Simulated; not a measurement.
## Is this CrGe₄Mo structure stable?

The structure comes from a generated guess, relaxed at this level; another structure or a mixture of phases may lie lower.

Level of theory: DFT PBE, scalar-relativistic, plane waves, PAW. The final run on the 6-atom cell used 420 eV, a Γ-centred 10×10×8 mesh, 0.10 eV smearing and no spin polarisation.

```cif
data_structure
_symmetry_space_group_name_H-M 'Cmmm'
_symmetry_Int_Tables_number 65
_cell_length_a 4.6555
_cell_length_b 8.1856
_cell_length_c 4.6537
_cell_angle_alpha 90.000
_cell_angle_beta 90.000
_cell_angle_gamma 90.000
_cell_volume 177.35
loop_
_atom_site_label
_atom_site_type_symbol
_atom_site_symmetry_multiplicity
_atom_site_Wyckoff_symbol
_atom_site_fract_x
_atom_site_fract_y
_atom_site_fract_z
_atom_site_occupancy
Cr1 Cr 2 a 0.00000 0.00000 0.00000 1
Ge1 Ge 4 i 0.00000 0.33810 0.00000 1
Ge2 Ge 4 j 0.50000 0.34003 0.50000 1
Mo1 Mo 2 c 0.50000 0.00000 0.50000 1
```

The zero of energy is the elements' standard structures at the same level; no fitted shifts are applied.

Q: These tests were run: energy against the elements; random kick, then relaxation without symmetry; phonons on a 2×2×2 q mesh. What do they show?

A:

```csv
test,result
energy against the elements,−0.02 eV/atom
"random kick, then relaxation without symmetry",returns
phonons on a 2×2×2 q mesh,no imaginary mode on the mesh
```

It fails none of these tests outright. Whether a mixture of other phases lies lower isn't tested here. Undecided within the accuracy: energy against the elements.

The k mesh leaves some 4 meV/atom of noise in the energy of each metallic cell. Trial moments died out on the coarse mesh, so the last step has no spin; another magnetic start might hold. The kick test ran on a coarse mesh. The run for the phonons used a 10×10×8 k mesh and Fermi–Dirac smearing of 0.15 eV.

Wall time of the runs, where recorded: PBE single point (2 runs, 6 atoms), 1.5 to 8.9 s each; PBE cell relaxation (6 atoms), 24 s; PBE phonon run, 39 min. They ran on 4 threads of Arm Neoverse V1. Launch command: `dft run input.yaml --threads 4 --pin off --max-ram 8192MiB --backend cpu --events-out ev --progress --plain --runs-dir out`. This isn't a like-for-like benchmark. The hosts were shared, so the times are rough. The program was a development build.
